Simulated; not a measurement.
**Strain and the gap of KYSe2 (ordering on rocksalt)**

An ordered 4-atom cell of KYSe2 on the rocksalt lattice (R-3m), relaxed with r2SCAN in a PAW code. The symmetry is R-3m (No. 166, trigonal); conventional cell a = 4.200 Å, c = 22.831 Å, 29.07 Å³ an atom. Around K lie 6 Se at 3.30 Å; around Y lie 6 Se at 2.89 Å; around Se lie 3 Y at 2.89 Å and 3 K at 3.30 Å.

The axes x, y and z are those of this cell:
```
K Y Se
1.0
     2.10014    1.21251    7.61039
    -2.10014    1.21251    7.61039
     0.00000   -2.42503    7.61039
K Y Se
1 1 2
Cartesian
  2.1001 1.2125 7.6104
  0.0000 0.0000 11.4156
  0.0000 0.0000 5.3751
  0.0000 0.0000 17.4561
```

Unstrained: PBE gives an indirect gap of 1.940 eV, from Γ to F; the least direct gap is 2.730 eV at F. r2SCAN gives an indirect gap of 2.358 eV, from Γ to F; the least direct gap is 3.166 eV at F. HSE06 gives an indirect gap of 2.812 eV, from Γ to F; the least direct gap is 3.704 eV at F. Meshes: PBE 8×8×8, r2SCAN 8×8×8, HSE06 6×6×6. Strains are changes of length per length. After each strain the atoms were relaxed again with r2SCAN within the symmetry that the strain leaves, so tilts or polar shifts that break it weren't tested; points keep the names that they have in the unstrained zone. (Calculated; spin-unpolarised; the phase may be known or hypothetical.)

Changes of the least gap in eV (an overlap counts as a negative gap):

| strain | volume change (%) | space group | PBE | r2SCAN | HSE06 | energy rise, r2SCAN (meV/atom) |
| --- | --- | --- | --- | --- | --- | --- |
| uniaxial +2.98 % along x | +3.0 | C2/m | +0.033 | +0.029 | – | 6.4 |

Uniaxial +2.98 % along x, other directions held. r2SCAN: the gap goes from 2.358 to 2.387 eV (+0.029 eV); with r2SCAN the top three valence levels at Γ, grouped 2+1 from the top over 316 meV, become 1+1+1 over 291 meV. Stress change with r2SCAN, compression positive: xx -2.27, yy -0.61, zz -0.57, yz -0.21 GPa.

Spin-orbit coupling is left out.

The splittings at Γ are without spin-orbit coupling, which regroups them where it is of like size or larger.

Wall times with 4 atoms in the input: PBE single point (2 runs), 4.2 to 17 s each; r2SCAN single point (2 runs), 12 to 43 s each; HSE06 single point, 4.5 min. They ran on 4 threads of Arm Neoverse N1 or Arm Neoverse V1. Launch command of the longest: `dft run input.yaml --threads 4 --pin off --max-ram 4608MiB --backend cpu --events-out ev --progress --plain --runs-dir out`. The times give a sense of scale, and aren't a controlled comparison. The hosts were shared, and the program was a development build.
